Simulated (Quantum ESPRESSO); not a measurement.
# Simulated XPS, UPS and emission spectra of KZnF3, part 7 of 21

Wanted: projected DOS of KZnF3, weighted into photoemission and X-ray emission spectra, at several levels of theory.

Quantum ESPRESSO 7.5; DFT, PBE, plane waves, ultrasoft GBRV pseudopotentials, scalar-relativistic (the session's first sound run).

So far, pressure (GPa): step 2 (the base run: self-consistent run) 3.95; step 6 (LDA ultrasoft GBRV, potentials gbrv-LDA-1.5) -5.31.

## (8) Projected DOS and spectra

Level of this step: DFT, LDA, plane waves, ultrasoft GBRV pseudopotentials, scalar-relativistic (Quantum ESPRESSO).

projwfc.x splits the states by atom and shell, which the spectra need, since each shell has its own cross section.

projwfc.in

```
&projwfc
  prefix = 'pes'
  outdir = './tmp'
  filpdos = 'pes'
  ngauss = 0
  degauss = 0.00735
  DeltaE = 0.05
  Emin = -29.84
  Emax = 18.16
/
```

Command:

```bash
OMP_NUM_THREADS=1 mpirun -n 4 projwfc.x -nk 4 -in projwfc.in > projwfc.out
```

The log of the run:

```text
[banner, memory and clock lines left out]
Program PROJWFC v.7.5 starts

          URL

     ./tmp/pes.save/

     IMPORTANT: XC functional enforced from input :
     Exchange-correlation= PZ
                           (   1   1   0   0   0   0   0)
     Any further DFT definition will be discarded
     Please, verify this is what you really want

     G-vector sticks info

     Gaussian broadening (read from input): ngauss,degauss=   0    0.007350

     Calling projwave ....

  Problem Sizes
  natomwfc =           33
  nbnd     =           39
  nkstot   =           56
  npwx     =         1936
  nkb      =           60

     Atomic states used for projection
     (read from pseudopotential files):

     state #   1: atom   1 (Zn ), wfc  1 (l=0 m= 1)
     state #   2: atom   1 (Zn ), wfc  2 (l=1 m= 1)
     state #   3: atom   1 (Zn ), wfc  2 (l=1 m= 2)
     state #   4: atom   1 (Zn ), wfc  2 (l=1 m= 3)
     state #   5: atom   1 (Zn ), wfc  3 (l=2 m= 1)
     state #   6: atom   1 (Zn ), wfc  3 (l=2 m= 2)
     state #   7: atom   1 (Zn ), wfc  3 (l=2 m= 3)
     state #   8: atom   1 (Zn ), wfc  3 (l=2 m= 4)
     state #   9: atom   1 (Zn ), wfc  3 (l=2 m= 5)
     state #  10: atom   1 (Zn ), wfc  4 (l=0 m= 1)
     state #  11: atom   1 (Zn ), wfc  5 (l=1 m= 1)
     state #  12: atom   1 (Zn ), wfc  5 (l=1 m= 2)
     state #  13: atom   1 (Zn ), wfc  5 (l=1 m= 3)
     state #  14: atom   2 (K  ), wfc  1 (l=0 m= 1)
     state #  15: atom   2 (K  ), wfc  2 (l=1 m= 1)
     state #  16: atom   2 (K  ), wfc  2 (l=1 m= 2)
     state #  17: atom   2 (K  ), wfc  2 (l=1 m= 3)
     state #  18: atom   2 (K  ), wfc  3 (l=0 m= 1)
     state #  19: atom   2 (K  ), wfc  4 (l=1 m= 1)
     state #  20: atom   2 (K  ), wfc  4 (l=1 m= 2)
     state #  21: atom   2 (K  ), wfc  4 (l=1 m= 3)
     state #  22: atom   3 (F  ), wfc  1 (l=0 m= 1)
     state #  23: atom   3 (F  ), wfc  2 (l=1 m= 1)
     state #  24: atom   3 (F  ), wfc  2 (l=1 m= 2)
     state #  25: atom   3 (F  ), wfc  2 (l=1 m= 3)
     state #  26: atom   4 (F  ), wfc  1 (l=0 m= 1)
     state #  27: atom   4 (F  ), wfc  2 (l=1 m= 1)
     state #  28: atom   4 (F  ), wfc  2 (l=1 m= 2)
     state #  29: atom   4 (F  ), wfc  2 (l=1 m= 3)
     state #  30: atom   5 (F  ), wfc  1 (l=0 m= 1)
     state #  31: atom   5 (F  ), wfc  2 (l=1 m= 1)
     state #  32: atom   5 (F  ), wfc  2 (l=1 m= 2)
     state #  33: atom   5 (F  ), wfc  2 (l=1 m= 3)

 k =   0.0000000000  0.0000000000  0.0000000000
==== e(   1) =  -117.18357 eV ====
     psi = 0.985*[#   1]+0.013*[#  18]+0.001*[#  10]
    |psi|^2 = 1.000
==== e(   2) =   -71.85883 eV ====
     psi = 0.333*[#   2]+0.333*[#   3]+0.333*[#   4]
    |psi|^2 = 1.000
==== e(   3) =   -71.85883 eV ====
     psi = 0.333*[#   2]+0.333*[#   3]+0.333*[#   4]
    |psi|^2 = 1.000
==== e(   4) =   -71.85883 eV ====
     psi = 0.333*[#   2]+0.333*[#   3]+0.333*[#   4]
    |psi|^2 = 1.000
==== e(   5) =   -22.22334 eV ====
     psi = 0.963*[#  14]+0.025*[#  18]+0.011*[#  10]
    |psi|^2 = 1.000
==== e(   6) =   -16.83665 eV ====
     psi = 0.254*[#  22]+0.254*[#  26]+0.254*[#  30]+0.137*[#  18]+0.085*[#  10]
          +0.016*[#  14]+0.001*[#   1]
    |psi|^2 = 1.000
==== e(   7) =   -16.16644 eV ====
     psi = 0.326*[#  22]+0.326*[#  26]+0.326*[#  30]+0.011*[#   5]+0.011*[#   8]

    |psi|^2 = 0.999
==== e(   8) =   -16.16644 eV ====
     psi = 0.326*[#  22]+0.326*[#  26]+0.326*[#  30]+0.011*[#   5]+0.011*[#   8]

    |psi|^2 = 0.999
==== e(   9) =    -5.91076 eV ====
     psi = 0.318*[#  15]+0.318*[#  16]+0.318*[#  17]+0.007*[#  19]+0.007*[#  20]
          +0.007*[#  21]+0.003*[#  23]+0.003*[#  24]+0.003*[#  27]+0.003*[#  29]
          +0.003*[#  32]+0.003*[#  33]+0.002*[#  11]+0.002*[#  12]+0.002*[#  13]

    |psi|^2 = 1.000
==== e(  10) =    -5.91076 eV ====
     psi = 0.318*[#  15]+0.318*[#  16]+0.318*[#  17]+0.007*[#  19]+0.007*[#  20]
          +0.007*[#  21]+0.003*[#  23]+0.003*[#  24]+0.003*[#  27]+0.003*[#  29]
          +0.003*[#  32]+0.003*[#  33]+0.002*[#  11]+0.002*[#  12]+0.002*[#  13]

    |psi|^2 = 1.000
==== e(  11) =    -5.91076 eV ====
     psi = 0.318*[#  15]+0.318*[#  16]+0.318*[#  17]+0.007*[#  19]+0.007*[#  20]
          +0.007*[#  21]+0.003*[#  23]+0.003*[#  24]+0.003*[#  27]+0.003*[#  29]
          +0.003*[#  32]+0.003*[#  33]+0.002*[#  11]+0.002*[#  12]+0.002*[#  13]

    |psi|^2 = 1.000
==== e(  12) =     0.18136 eV ====
     psi = 0.219*[#  25]+0.219*[#  28]+0.219*[#  31]+0.042*[#  11]+0.042*[#  12]
          +0.042*[#  13]+0.033*[#  23]+0.033*[#  24]+0.033*[#  27]+0.033*[#  29]
          +0.033*[#  32]+0.033*[#  33]+0.005*[#  15]+0.005*[#  16]+0.005*[#  17]

    |psi|^2 = 0.999
==== e(  13) =     0.18136 eV ====
     psi = 0.219*[#  25]+0.219*[#  28]+0.219*[#  31]+0.042*[#  11]+0.042*[#  12]
          +0.042*[#  13]+0.033*[#  23]+0.033*[#  24]+0.033*[#  27]+0.033*[#  29]
          +0.033*[#  32]+0.033*[#  33]+0.005*[#  15]+0.005*[#  16]+0.005*[#  17]

    |psi|^2 = 0.999
==== e(  14) =     0.18136 eV ====
     psi = 0.219*[#  25]+0.219*[#  28]+0.219*[#  31]+0.042*[#  11]+0.042*[#  12]
          +0.042*[#  13]+0.033*[#  23]+0.033*[#  24]+0.033*[#  27]+0.033*[#  29]
          +0.033*[#  32]+0.033*[#  33]+0.005*[#  15]+0.005*[#  16]+0.005*[#  17]

    |psi|^2 = 0.999
==== e(  15) =     0.81038 eV ====
     psi = 0.333*[#   6]+0.333*[#   7]+0.333*[#   9]
    |psi|^2 = 0.999
==== e(  16) =     0.81038 eV ====
     psi = 0.333*[#   6]+0.333*[#   7]+0.333*[#   9]
    |psi|^2 = 0.999
[...]
psi = 0.333*[#   6]+0.333*[#   7]+0.333*[#   9]
[...]
psi = 0.488*[#   5]+0.488*[#   8]+0.007*[#  22]+0.007*[#  26]+0.007*[#  30]

[...]
psi = 0.488*[#   5]+0.488*[#   8]+0.007*[#  22]+0.007*[#  26]+0.007*[#  30]

[...]
psi = 0.166*[#  23]+0.166*[#  24]+0.166*[#  27]+0.166*[#  29]+0.166*[#  32]
          +0.166*[#  33]
[...]
psi = 0.166*[#  23]+0.166*[#  24]+0.166*[#  27]+0.166*[#  29]+0.166*[#  32]
          +0.166*[#  33]
[...]
psi = 0.166*[#  23]+0.166*[#  24]+0.166*[#  27]+0.166*[#  29]+0.166*[#  32]
          +0.166*[#  33]
[...]
psi = 0.122*[#  23]+0.122*[#  24]+0.122*[#  27]+0.122*[#  29]+0.122*[#  32]
          +0.122*[#  33]+0.082*[#  25]+0.082*[#  28]+0.082*[#  31]+0.003*[#  19]
          +0.003*[#  20]+0.003*[#  21]+0.002*[#  15]+0.002*[#  16]+0.002*[#  17]

[...]
psi = 0.122*[#  23]+0.122*[#  24]+0.122*[#  27]+0.122*[#  29]+0.122*[#  32]
          +0.122*[#  33]+0.082*[#  25]+0.082*[#  28]+0.082*[#  31]+0.003*[#  19]
          +0.003*[#  20]+0.003*[#  21]+0.002*[#  15]+0.002*[#  16]+0.002*[#  17]

[...]
+0.002*[#  10]
[...]
psi = 0.333*[#   2]+0.333*[#   3]+0.333*[#   4]
[...]
psi = 0.333*[#   2]+0.333*[#   3]+0.333*[#   4]
[...]
psi = 0.333*[#   2]+0.333*[#   3]+0.333*[#   4]
[...]
+0.011*[#  20]+0.011*[#  21]+0.003*[#  10]+0.002*[#  18]
[...]
+0.006*[#  12]+0.006*[#  13]+0.001*[#   1]
[...]
+0.002*[#  21]
[...]
+0.001*[#  26]+0.001*[#  30]
[...]
+0.002*[#  21]
[...]
+0.004*[#  15]+0.004*[#  16]+0.004*[#  17]
[...]
+0.004*[#  15]+0.004*[#  16]+0.004*[#  17]
[...]
psi = 0.333*[#   6]+0.333*[#   7]+0.333*[#   9]
[...]
+0.002*[#  21]
[...]
+0.165*[#  33]
[...]
+0.010*[#   7]+0.010*[#   9]
[...]
+0.010*[#   7]+0.010*[#   9]
[...]
+0.006*[#  30]+0.001*[#  14]
[...]
+0.002*[#  15]+0.002*[#  16]+0.002*[#  17]
[...]
+0.002*[#  15]+0.002*[#  16]+0.002*[#  17]
[...]
+0.001*[#  32]+0.001*[#  33]
[...]
k =   0.0000000000  0.0000000000  0.3000000000
[...]
+0.003*[#  18]
[...]
+0.006*[#  12]+0.006*[#  13]+0.001*[#   1]
[...]
+0.003*[#  19]+0.003*[#  20]+0.003*[#  21]
[...]
+0.001*[#  13]+0.001*[#  19]+0.001*[#  20]+0.001*[#  21]
[...]
+0.002*[#  17]+0.001*[#  22]+0.001*[#  26]+0.001*[#  30]
[...]
+0.003*[#  15]+0.003*[#  16]+0.003*[#  17]
[...]
+0.001*[#  10]
[...]
+0.165*[#  33]
[...]
+0.010*[#  30]+0.002*[#  19]+0.002*[#  20]+0.002*[#  21]
[...]
k =   0.0000000000  0.0000000000  0.4000000000
[...]
+0.004*[#  27]+0.004*[#  29]+0.004*[#  32]+0.004*[#  33]
[...]
k =   0.0000000000  0.0000000000 -0.5000000000
[...]
+0.011*[#  14]+0.007*[#  22]+0.007*[#  26]+0.007*[#  30]
[...]
+0.135*[#  33]+0.061*[#  25]+0.061*[#  28]+0.061*[#  31]
[...]
+0.135*[#  33]+0.061*[#  25]+0.061*[#  28]+0.061*[#  31]
[...]
+0.024*[#  29]+0.024*[#  32]+0.024*[#  33]+0.022*[#  14]
[...]
+0.002*[#  17]+0.001*[#  25]+0.001*[#  28]+0.001*[#  31]
[...]
+0.003*[#  27]+0.003*[#  29]+0.003*[#  32]+0.003*[#  33]
[...]
k =   0.0000000000  0.1000000000  0.1000000000
[...]
+0.007*[#  11]+0.007*[#  12]+0.007*[#  13]+0.006*[#  10]
[...]
k =   0.0000000000  0.1000000000  0.2000000000
[...]
k =   0.0000000000  0.1000000000  0.3000000000
[...]
k =   0.0000000000  0.1000000000  0.4000000000
[...]
psi = 0.333*[#   2]+0.333*[#   3]+0.333*[#   4]
[...]
psi = 0.333*[#   2]+0.333*[#   3]+0.333*[#   4]
[...]
+0.022*[#  31]+0.002*[#  11]+0.002*[#  12]+0.002*[#  13]
[...]
+0.158*[#  33]+0.013*[#   6]+0.013*[#   7]+0.013*[#   9]
[...]
+0.004*[#   5]+0.004*[#   8]+0.0
[... cut ...]
[...]
k =   0.3000000000  0.3000000000  0.3000000000
[...]
psi = 0.333*[#   2]+0.333*[#   3]+0.333*[#   4]
[...]
psi = 0.333*[#   2]+0.333*[#   3]+0.333*[#   4]
[...]
psi = 0.333*[#   2]+0.333*[#   3]+0.333*[#   4]
[...]
+0.003*[#  21]
[...]
+0.001*[#  31]
[...]
+0.001*[#  30]
[...]
+0.001*[#  30]
[...]
+0.166*[#  33]
[...]
+0.005*[#  33]+0.003*[#  15]+0.003*[#  16]+0.003*[#  17]
[...]
+0.002*[#  13]+0.001*[#  25]+0.001*[#  28]+0.001*[#  31]
[...]
+0.003*[#  28]+0.003*[#  31]+0.002*[#   1]
[...]
+0.002*[#  28]+0.002*[#  31]
[...]
k =   0.3000000000  0.3000000000  0.4000000000
[...]
psi = 0.333*[#   2]+0.333*[#   3]+0.333*[#   4]
[...]
psi = 0.333*[#   2]+0.333*[#   3]+0.333*[#   4]
[...]
psi = 0.333*[#   2]+0.333*[#   3]+0.333*[#   4]
[...]
+0.004*[#  11]+0.004*[#  12]+0.004*[#  13]
[...]
+0.003*[#  18]+0.002*[#  14]
[...]
+0.001*[#   8]
[...]
+0.023*[#  13]+0.004*[#   5]+0.004*[#   8]
[...]
+0.002*[#  20]+0.002*[#  21]
[...]
+0.002*[#  33]
[...]
+0.001*[#  32]+0.001*[#  33]
[...]
+0.012*[#  10]+0.004*[#  11]+0.004*[#  12]+0.004*[#  13]
[...]
+0.006*[#  11]+0.006*[#  12]+0.006*[#  13]
[...]
+0.001*[#  25]+0.001*[#  28]+0.001*[#  31]
[...]
+0.002*[#  22]+0.002*[#  26]+0.002*[#  30]
[...]
+0.001*[#   5]+0.001*[#   8]
[...]
+0.002*[#  26]+0.002*[#  30]
[...]
==== e(  22) =     2.63203 eV ====
     psi = 0.156*[#  23]+0.156*[#  24]+0.156*[#  27]+0.156*[#  29]+0.156*[#  32]
[...]
+0.001*[#  28]+0.001*[#  31]
    |psi|^2 = 0.995
==== e(  23) =     2.77507 eV ====
     psi = 0.164*[#  23]+0.164*[#  24]+0.164*[#  27]+0.164*[#  29]+0.164*[#  32]
          +0.164*[#  33]+0.004*[#   6]+0.004*[#   7]+0.004*[#   9]
    |psi|^2 = 0.997
==== e(  24) =     3.52853 eV ====
     psi = 0.186*[#   5]+0.186*[#   8]+0.174*[#  25]+0.174*[#  28]+0.174*[#  31]
[...]
+0.002*[#  26]+0.002*[#  30]
    |psi|^2 = 0.997
==== e(  25) =     3.87719 eV ====
     psi = 0.192*[#   5]+0.192*[#   8]+0.190*[#  25]+0.190*[#  28]+0.190*[#  31]
[...]
+0.002*[#  22]+0.002*[#  26]+0.002*[#  30]
    |psi|^2 = 0.997
==== e(  26) =    11.68533 eV ====
     psi = 0.306*[#  10]+0.076*[#  11]+0.076*[#  12]+0.076*[#  13]+0.041*[#  19]
[...]
+0.003*[#  33]+0.003*[#  15]+0.003*[#  16]+0.003*[#  17]
    |psi|^2 = 0.938
==== e(  27) =    13.38126 eV ====
     psi = 0.165*[#  11]+0.165*[#  12]+0.165*[#  13]+0.030*[#  19]+0.030*[#  20]
          +0.030*[#  21]+0.025*[#  22]+0.025*[#  26]+0.025*[#  30]+0.016*[#  18]
          +0.012*[#  10]+0.007*[#  23]+0.007*[#  24]+0.007*[#  27]+0.007*[#  29]
          +0.007*[#  32]+0.007*[#  33]+0.005*[#  25]+0.005*[#  28]+0.005*[#  31]
          +0.004*[#  14]+0.002*[#  15]+0.002*[#  16]+0.002*[#  17]
    |psi|^2 = 0.756
==== e(  28) =    13.62087 eV ====
     psi = 0.195*[#  11]+0.195*[#  12]+0.195*[#  13]+0.015*[#  22]+0.015*[#  26]
          +0.015*[#  30]+0.010*[#  25]+0.010*[#  28]+0.010*[#  31]+0.006*[#  19]
          +0.006*[#  20]+0.006*[#  21]+0.003*[#  23]+0.003*[#  24]+0.003*[#  27]
          +0.003*[#  29]+0.003*[#  32]+0.003*[#  33]
    |psi|^2 = 0.697
==== e(  29) =    15.02962 eV ====
     psi = 0.330*[#  10]+0.189*[#  18]+0.037*[#  11]+0.037*[#  12]+0.037*[#  13]
          +0.034*[#  19]+0.034*[#  20]+0.034*[#  21]+0.025*[#  25]+0.025*[#  28]
          +0.025*[#  31]+0.006*[#  23]+0.006*[#  24]+0.006*[#  27]+0.006*[#  29]
          +0.006*[#  32]+0.006*[#  33]+0.005*[#   1]+0.004*[#  22]+0.004*[#  26]
          +0.004*[#  30]
    |psi|^2 = 0.860
==== e(  30) =
```

Run time: 1.6 s. Hardware: 4 MPI ranks of Arm Neoverse V1, shared host; 6.3 s of CPU time.

This step gave:

| Property | Result |
| --- | --- |
| gap from the DOS mesh | 3.605 eV |
| share of occupied states in no projected shell | 0.0024 of the occupied states in the window |

The two runs compared:

```tsv
quantity	this run	base run	difference
gap from the DOS mesh (eV)	3.605	3.853	-0.248
```

The two runs differ clearly in the gap from the DOS mesh: 3.60 eV against 3.85 eV.

(Part 7 of 21 ends here.)

[Logs are printed without paths, hosts, clocks, repeated set-up lines and the standing remarks that a program may print on its own settings, such as how far it seeks lower states.]

[Hosts, paths, dates, database ids (printed as entryN), source tags and the programs' standing remarks are cut or masked in the printed files.]

[Maps of the electrostatic potential energy from the unnamed code leave out the sawtooth potential of an applied field or a dipole correction, so their vacuum need not be flat; work functions include it.]

[Peak lists hold at most the 14 tallest peaks of each spectrum; further lines can be left out.]
